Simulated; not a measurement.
# Ag started on a B site in zincblende BP, 54 atoms, charge −2

A calculation with the program (PAW, plane waves); the settings stand in the input.

Input file:

```yaml
crystal:
  lattice:
    - [0.000000, 6.780284, 6.780284]
    - [6.780284, 0.000000, 6.780284]
    - [6.780284, 6.780284, 0.000000]
  atoms:
    - { symbol: B, position: [0.999669, 0.991445, 0.014673] }
    - { symbol: B, position: [0.658234, 0.008105, 0.990945] }
    - { symbol: B, position: [0.008644, 0.661811, 0.992066] }
    - { symbol: B, position: [0.992667, 0.007942, 0.660503] }
    - { symbol: B, position: [0.338316, 0.331499, 0.314501] }
    - { symbol: B, position: [0.661759, 0.667115, 0.011326] }
    - { symbol: B, position: [0.668555, 0.002589, 0.664247] }
    - { symbol: B, position: [0.011610, 0.664273, 0.662108] }
    - { symbol: B, position: [0.664206, 0.669988, 0.667654] }
    - { symbol: B, position: [0.993446, 0.992782, 0.335208] }
    - { symbol: B, position: [0.346222, 0.339034, 0.995490] }
    - { symbol: B, position: [0.658347, 0.011339, 0.338789] }
    - { symbol: B, position: [0.994075, 0.666599, 0.336149] }
    - { symbol: B, position: [0.646580, 0.671616, 0.341752] }
    - { symbol: B, position: [0.004018, 0.335085, 0.998213] }
    - { symbol: B, position: [0.319569, 0.008234, 0.337484] }
    - { symbol: B, position: [0.679731, 0.328406, 0.002647] }
    - { symbol: B, position: [0.994223, 0.328263, 0.670328] }
    - { symbol: B, position: [0.342544, 0.665263, 0.324359] }
    - { symbol: B, position: [0.668060, 0.329029, 0.671234] }
    - { symbol: B, position: [0.331547, 0.992151, 0.998337] }
    - { symbol: B, position: [0.017239, 0.323718, 0.332399] }
    - { symbol: B, position: [0.323290, 0.669119, 0.031964] }
    - { symbol: B, position: [0.339278, 0.010711, 0.658979] }
    - { symbol: B, position: [0.670338, 0.325154, 0.338897] }
    - { symbol: B, position: [0.333539, 0.678195, 0.654170] }
    - { symbol: P, position: [0.074852, 0.106402, 0.065034] }
    - { symbol: P, position: [0.758536, 0.073987, 0.087366] }
    - { symbol: P, position: [0.090612, 0.756359, 0.075906] }
    - { symbol: P, position: [0.080327, 0.073005, 0.758717] }
    - { symbol: P, position: [0.427213, 0.417654, 0.412945] }
    - { symbol: P, position: [0.750764, 0.754073, 0.077625] }
    - { symbol: P, position: [0.749390, 0.086084, 0.751522] }
    - { symbol: P, position: [0.090984, 0.752502, 0.744567] }
    - { symbol: P, position: [0.747007, 0.742029, 0.753508] }
    - { symbol: P, position: [0.088722, 0.078198, 0.427129] }
    - { symbol: P, position: [0.408011, 0.410191, 0.090270] }
    - { symbol: P, position: [0.752851, 0.077628, 0.413833] }
    - { symbol: P, position: [0.094339, 0.752008, 0.402946] }
    - { symbol: P, position: [0.411105, 0.408418, 0.759004] }
    - { symbol: P, position: [0.752847, 0.749074, 0.411377] }
    - { symbol: P, position: [0.076215, 0.422012, 0.086966] }
    - { symbol: P, position: [0.417067, 0.085628, 0.416502] }
    - { symbol: P, position: [0.748604, 0.431127, 0.085833] }
    - { symbol: P, position: [0.084860, 0.410375, 0.747383] }
    - { symbol: P, position: [0.416825, 0.730672, 0.418241] }
    - { symbol: P, position: [0.743921, 0.407277, 0.748009] }
    - { symbol: P, position: [0.403255, 0.099896, 0.091670] }
    - { symbol: P, position: [0.076701, 0.410892, 0.418885] }
    - { symbol: P, position: [0.415131, 0.756543, 0.077674] }
    - { symbol: P, position: [0.411607, 0.088687, 0.744154] }
    - { symbol: P, position: [0.749732, 0.416221, 0.423042] }
    - { symbol: P, position: [0.426417, 0.736548, 0.752912] }
    - { symbol: Ag, position: [0.325649, 0.329187, 0.667724] }
  symmetry: { detect: false }
kpoints:
  mp_grid: { grid: [1, 1, 1], shift: [0.25, 0.25, 0.25] }
hamiltonian:
  xc: pbesol
total_charge: -2
scf:
  occupations: { method: fermi_dirac, width: 0.01 }
  max_iter: 4
  n_extra_bands: 0
output:
  forces: true
  eigenvalues: true
  stress: true
  write_density: true
  write_potential: true
  elf: true
  volumetric_format: npy
```

Started with:

```sh
dft run in.yaml --threads 8 --pin off --max-ram 13300MiB --runs-dir r --events-out ev --progress --plain
```

The output:

```
Error: inconsistent input (scf.n_extra_bands, scf.occupations.method): n_bands = 117 leaves no empty band above the 117 bands per channel that the deck's 234 electrons occupy, and the occupations search for the Fermi level (a smearing at a finite width, or tetrahedra): a level found among occupied bands alone can fill a metal as an insulator; raise scf.n_extra_bands until at least 118 bands are so
```

The program refused the input.

Timing: the PBEsol single point behind this (54 atoms in its input) lasted 0.1 s of wall time on 8 threads of Intel Xeon 6975P-C. The host was shared, so the time is rough. The program was a development build.
